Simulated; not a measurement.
Crystal: IrSe2.

```xyz
6
Lattice="3.1218 3.1218 6.2436 3.1218 -3.1218 0.0000 3.1218 3.1218 0.0000" Properties=species:S:1:pos:R:3 pbc="T T T"
Ir    0.0000    0.0000    0.0000
Ir    3.1218    0.0000    3.1218
Se    1.5609    1.5609    1.5609
Se    4.6827    1.5609    4.6827
Se    4.6827    4.6827    4.6827
Se    4.6827    1.5609    1.5609
```

The cell comes from a database or a generator and needn't be the stable form of this composition.

The cell isn't the ideal one: another cell of the same crystal, with 6 atoms.

Base run:

* Program: an electronic-structure code
* Functional: PBE
* Potentials or basis: built-in PAW
* Cutoff: 420 eV
* Density cutoff: 1680 eV
* k mesh: 5 × 5 × 5
* Occupations: gaussian, width 0.05 eV
* Spin: collinear spin, ferrimagnetic start
* Starting moments: [0.6, -0.3, 0.0, 0.0, 0.0, 0.0] μB
* Hubbard terms: Ir d U = 3 eV

Its results: band gap on the k mesh none (metal or under the smearing width); pressure -5.5 GPa; net moment 0.08 μB per cell; site moments Ir +0.03; Se +0.00 μB.

Task: The run is repeated on the same cell with these changes: hubbard terms from Ir d U = 3 eV to Ir d U = 6 eV. What comes out?

Result: Band gap on the k mesh none (metal or under the smearing width); pressure -5.3 GPa; net moment 0.35 μB per cell; site moments Ir +0.28, +0.06; Se -0.01 μB.

Caveats: the magnetic or orbital state may not be the lowest.

Not every run made on this cell is shown here.

Of two timed runs behind this (PBE+U single point; inputs of 6 atoms), the shorter took 91 s of wall time and the longer 3.1 min, on 2 threads of Arm Neoverse V1. Launch command: `dft run input.yaml --threads 2 --pin off --max-ram 5632MiB --backend cpu --events-out ev --progress --plain --runs-dir out`. The hosts were shared, so the times are rough. The program was a development build.
